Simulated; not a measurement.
Fe started on a Cu site in zincblende CuI, 64 atoms, charge −1

The calculation used DFT, PBEsol, PAW, plane waves.

Command:

```sh
dft run in.yaml --threads 8 --pin off --max-ram 118750MiB --runs-dir r --events-out ev --progress --plain --backend cuda --devices 0, --max-vram 170GiB
```

The input less its lattice and atoms:

```yaml
crystal:
  symmetry: { detect: false }
kpoints:
  mp_grid: { grid: [1, 1, 1], shift: [0.25, 0.25, 0.25] }
hamiltonian:
  xc: pbesol
total_charge: -1
scf:
  occupations: { method: fermi_dirac, width: 0.01 }
relax:
  f_tol: 0.03
  max_steps: 80
  escape_saddle: false
  adjacent_minimum: "off"
output:
  forces: true
  eigenvalues: true
  populations: true
  charged_corrections: { epsilon: 6.5 }
```

Start:

```xyz
64
Lattice="11.8817 0.0000 0.0000 0.0000 11.8817 0.0000 0.0000 0.0000 11.8817" Properties=species:S:1:pos:R:3 pbc="T T T"
Cu   11.8723    0.0035    0.0193
Cu    0.0142    0.0224    5.9415
Cu    0.0210    5.9196   11.8583
Cu   11.8754    5.9204    5.9433
Cu    5.9126   11.8744    0.0196
Cu    5.9198   11.8649    5.9502
Cu    5.9671    5.9476   11.8631
Cu    2.9754    2.9658    0.0029
Cu    2.9722    2.9650    5.9329
Cu    2.9343    8.9416   11.8768
Cu    2.9930    8.9046    5.8980
Cu    8.9316    2.9653   11.8647
Cu    8.9046    2.9766    5.9493
Cu    8.8601    8.9273   11.8715
Cu    8.9021    8.9412    5.9487
Cu    2.9712    0.0032    2.9453
Cu    2.9373    0.0080    8.9101
Cu    2.9476    5.9316    2.9818
Cu    2.9889    5.9119    8.9114
Cu    8.8973    0.0239    2.9720
Cu    8.9324    0.0071    8.8830
Cu    8.9076    5.9303    2.9911
Cu    8.9206    5.9133    8.9219
Cu    0.0272    2.9297    2.9579
Cu    0.0030    2.9769    8.8952
Cu   11.8628    8.8957    2.9798
Cu   11.8720    8.9089    8.9387
Cu    5.9524    2.9359    2.9427
Cu    5.9394    3.0076    8.9413
Cu    5.9204    8.8758    2.9814
Cu    5.9703    8.9021    8.8695
Fe    5.9572    5.9738    5.9435
I     1.4768    1.5051    1.5081
I     1.4827    1.4736    7.4509
I     1.4904    7.4493    1.4921
I     1.5041    7.4811    7.4384
I     7.4173    1.4715    1.4881
I     7.4474    1.5000    7.4197
I     7.4697    7.4197    1.4686
I     7.4455    7.4137    7.4027
I     4.4281    4.4868    1.4970
I     4.4100    4.4612    7.4230
I     4.4277   10.4202    1.4836
I     4.4580   10.4046    7.4265
I    10.3745    4.4600    1.5016
I    10.3983    4.4462    7.4104
I    10.4002   10.3933    1.4894
I    10.3878   10.3518    7.4354
I     4.4957    1.4564    4.4239
I     4.4610    1.4731   10.3900
I     4.4633    7.4240    4.4174
I     4.4468    7.4157   10.4067
I    10.4226    1.4854    4.4309
I    10.4020    1.4965   10.4213
I    10.4194    7.4284    4.4706
I    10.4385    7.4339   10.3963
I     1.4747    4.4250    4.4465
I     1.4626    4.4506   10.3713
I     1.4801   10.4016    4.4400
I     1.4987   10.3968   10.4157
I     7.3909    4.4494    4.4386
I     7.4672    4.4852   10.4021
I     7.3895   10.3785    4.4678
I     7.4406   10.4090   10.4276
```

Steps:

```tsv
step	energy less the first (eV)	largest force component (eV/Å)
start	0.000	0.643
1	-0.322	0.199
2	-0.362	0.073
3	-0.373	0.033
4	-0.374	0.012
```

A structure on the way, about -0.32 eV from the start:

```xyz
64
Lattice="11.8817 0.0000 0.0000 0.0000 11.8817 0.0000 0.0000 0.0000 11.8817" Properties=species:S:1:pos:R:3 pbc="T T T"
Cu   11.8696   11.8781    0.0092
Cu    0.0109    0.0206    5.9294
Cu    0.0079    5.9282   11.8635
Cu   11.8669    5.9365    5.9409
Cu    5.9295   11.8738    0.0079
Cu    5.9202   11.8669    5.9361
Cu    5.9513    5.9551   11.8718
Cu    2.9994    2.9751    0.0001
Cu    2.9978    3.0152    5.9576
Cu    2.9471    8.9182   11.8697
Cu    3.0085    8.8626    5.9039
Cu    8.9382    2.9789   11.8577
Cu    8.8554    3.0141    5.9329
Cu    8.8470    8.9180   11.8815
Cu    8.8964    8.9249    5.9731
Cu    2.9929   11.8728    2.9604
Cu    2.9586    0.0107    8.9002
Cu    2.9944    5.9370    2.9873
Cu    3.0428    5.8946    8.8699
Cu    8.8988    0.0242    2.9675
Cu    8.9041    0.0206    8.8754
Cu    8.8710    5.9021    3.0128
Cu    8.8883    5.9334    8.9178
Cu    0.0288    2.9403    2.9784
Cu    0.0129    2.9937    8.8943
Cu   11.8660    8.8915    2.9837
Cu   11.8734    8.8879    8.9062
Cu    5.9746    2.9690    2.9893
Cu    5.9110    3.0199    8.8866
Cu    5.9025    8.8457    3.0459
Cu    5.9677    8.8918    8.8658
Fe    5.9909    5.9972    5.9935
I     1.4988    1.4876    1.4786
I     1.4850    1.4844    7.4179
I     1.4790    7.4157    1.4846
I     1.5097    7.4068    7.4160
I     7.4289    1.4950    1.4647
I     7.4016    1.5028    7.4095
I     7.4164    7.4234    1.5130
I     7.4139    7.3925    7.4075
I     4.4755    4.4543    1.4897
I     4.5433    4.5289    7.3158
I     4.4692   10.3702    1.4863
I     4.4512   10.3812    7.4198
I    10.4014    4.4589    1.5026
I    10.3769    4.4595    7.4138
I    10.3820   10.3837    1.4881
I    10.4019   10.4080    7.4256
I     4.4507    1.5040    4.4635
I     4.4716    1.4896   10.3840
I     4.5121    7.3109    4.5303
I     4.4615    7.4277   10.3784
I    10.3768    1.4938    4.4672
I    10.4022    1.4832   10.3803
I    10.3715    7.4176    4.4600
I    10.3897    7.4316   10.4016
I     1.4931    4.4634    4.4612
I     1.5009    4.4641   10.3878
I     1.4928   10.3893    4.4589
I     1.4792   10.3966   10.3858
I     7.3151    4.5265    4.5276
I     7.4122    4.4538   10.3873
I     7.4274   10.3820    4.4514
I     7.4191   10.4014   10.3794
```

End:

```
Cu Fe I
1.0
    11.88167    0.00000    0.00000
     0.00000   11.88167    0.00000
     0.00000    0.00000   11.88167
Cu Fe I
31 1 32
Direct
  0.99993 0.99993 0.99984
  0.00112 0.00105 0.49951
  0.00111 0.49975 0.00099
  0.99996 0.49973 0.49964
  0.49975 0.00094 0.00096
  0.49963 0.99999 0.49967
  0.49963 0.49973 0.99985
  0.25051 0.25055 0.99983
  0.25256 0.25256 0.50276
  0.25095 0.74949 0.99936
  0.25353 0.74541 0.49524
  0.74947 0.25092 0.99935
  0.74538 0.25370 0.49529
  0.74926 0.74935 0.00060
  0.75020 0.75040 0.50033
  0.25061 0.99981 0.25036
  0.25088 0.99942 0.74924
  0.25255 0.50299 0.25237
  0.25374 0.49533 0.74535
  0.74948 0.99942 0.25077
  0.74941 0.00067 0.74912
  0.74563 0.49523 0.25355
  0.75020 0.50048 0.75006
  0.99995 0.25037 0.25037
  0.99957 0.25085 0.74929
  0.99951 0.74930 0.25077
  0.00070 0.74911 0.74929
  0.50319 0.25241 0.25238
  0.49534 0.25354 0.74547
  0.49552 0.74528 0.25363
  0.50049 0.75007 0.75001
  0.50825 0.50821 0.50821
  0.12469 0.12457 0.12452
  0.12530 0.12525 0.62506
  0.12535 0.62528 0.12509
  0.12534 0.62389 0.62389
  0.62531 0.12512 0.12512
  0.62399 0.12535 0.62389
  0.62401 0.62377 0.12523
  0.62727 0.62722 0.62700
  0.37456 0.37454 0.12528
  0.38116 0.38099 0.61549
  0.37524 0.87378 0.12517
  0.37414 0.87312 0.62336
  0.87386 0.37508 0.12502
  0.87327 0.37409 0.62344
  0.87456 0.87447 0.12475
  0.87571 0.87551 0.62473
  0.37461 0.12529 0.37435
  0.37504 0.12511 0.87377
  0.38112 0.61554 0.38102
  0.37414 0.62350 0.87310
  0.87383 0.12519 0.37502
  0.87448 0.12490 0.87436
  0.87325 0.62351 0.37412
  0.87553 0.62475 0.87552
  0.12531 0.37450 0.37443
  0.12521 0.37512 0.87372
  0.12520 0.87379 0.37496
  0.12493 0.87445 0.87438
  0.61557 0.38112 0.38095
  0.62356 0.37415 0.87309
  0.62339 0.87332 0.37403
  0.62491 0.87552 0.87538
```

The calculation finished and met its thresholds.

Time: 13 s of wall time on one NVIDIA GB200 with 8 processor threads, on a host shared with other runs; peak host memory 2.2 GiB.

(1) How much energy did the relaxation gain, and which atom moved most?

The run had no spin, and a state with a moment may lie lower. The one k point has no symmetry partners, which can distort the end along one axis.

## Answers

(1) 0.37 eV in 4 steps, from a start with small random displacements; atom 42 (I) moved 0.17 Å, the median atom 0.04 Å (drift of the whole cell removed).
